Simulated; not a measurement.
A crystal relaxed with r2SCAN has space group F-43m (No. 216) and a = 6.804 Å.

| atom | site | x | y | z |
| --- | --- | --- | --- | --- |
| Lu | 4a | 0.0000 | 0.0000 | 0.0000 |
| Xx | 4d | 0.2500 | 0.2500 | 0.7500 |

r2SCAN gives a direct gap of 1.85 eV at X. With HSE06 the gap is 2.21 eV and direct, at X. PBE gives a direct gap of 1.55 eV at X. Meshes: r2SCAN 6×6×6, HSE06 4×4×4, PBE 6×6×6. r2SCAN's ε∞ is 6.9 in all directions.

**Question.** Which element is Xx?
A. As
B. N
C. Ta
D. Sb

**Answer.** D. Xx is Sb: zincblende LuSb. Lu has 4 Sb at 2.95 Å; Sb has 4 Lu at 2.95 Å.

These are computed values for a spin-unpolarised cell that may be hypothetical; none is a measurement.

No spin-orbit coupling is included; it can move band edges with weight on the heavy atoms by tenths of an eV.

The meshes of the hybrids are coarse, so their gaps aren't converged to the digits shown.

Time and hardware: 8 timed runs behind this (inputs of 2 atoms) took 3.5 s to 1.7 min of wall time each (median 15 s), on 2 threads of Arm Neoverse V1. The hosts were shared, so the times are rough. The program was a development build.
